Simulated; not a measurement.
## rocksalt-structured RhSb

Computed with an electronic-structure code (plane waves, PAW, 500 eV cutoff): r²SCAN, scalar-relativistic, no spin polarisation, Γ-centred 12×12×12 mesh, 0.05 eV Gaussian smearing. The datasets are the program's generated set soft_2.

```
Rh Sb
1.0
     0.00000    2.69268    2.69268
     2.69268    0.00000    2.69268
     2.69268    2.69268    0.00000
Rh Sb
1 1
Direct
  0.50000 0.50000 0.50000
  0.00000 0.00000 0.00000
```

This is a trial structure; measured cells of the compound in the Crystallography Open Database are in space group Pnma.

The cell has space group Fm-3m (read at 0.01 Å). In it the stress is 0.00, 0.00, 0.00, 0.00, 0.00, 0.00 GPa and the largest force component 0.000 eV/Å. Each change below starts from this cell, without further relaxation. Stress is in GPa, positive in compression, in the order xx, yy, zz, yz, xz, xy; energies are counted from the cell above and are free energies with the smearing's entropy, which match forces and stress in a metal.

Q: What happens when atom 2 (Sb) is moved by 0.02 Å along y?

A: The energy changes by 0.4 meV per cell, and the force on it along the shift is -0.0353 eV/Å (−F/u = 1.76 eV/Å²). Stress: 0.00, 0.09, 0.00, 0.00, 0.00, 0.00.
```
atom  Fx (eV/Å)      Fy     Fz
 Rh1      0.000   0.035  0.000
 Sb2      0.000  -0.035  0.000
```

Q: What stress follows from an engineering strain of 2 % in xy, atoms carried along?

A: -0.05, -0.05, 0.07, 0.00, 0.00, 0.06 GPa; the energy changes by -0.2 meV per cell.

Q: All atoms and the cell are disturbed at random:
```
CELL_PARAMETERS angstrom
-0.02543 2.74998 2.67857
2.68171 0.03067 2.62247
2.70137 2.71354 0.01101
ATOMIC_POSITIONS crystal
Rh 0.49753 0.50570 0.49252
Sb 0.00247 0.99430 0.00748
```
Give the energy change, the stress and the forces.

A: 10.8 meV per cell; stress -0.33, -0.48, 3.79, -0.08, 0.12, -0.01 GPa.
| atom | Fx (eV/Å) | Fy | Fz |
| --- | --- | --- | --- |
| Rh1 | 0.011 | 0.053 | -0.069 |
| Sb2 | -0.011 | -0.053 | 0.069 |

Scalar-relativistic only: spin–orbit splittings of the heavy atoms' levels are missing.

Timing: 4 timed runs behind this (r2SCAN single point; inputs of 2 atoms) took 22 s to 1.8 min of wall time each, on 2 threads of Arm Neoverse N1. Launch command: `dft run input.yaml --threads 2 --pin off --max-ram 2662MiB --backend cpu --events-out ev --progress --plain --runs-dir out`. The hosts were shared, and the program was a development build.
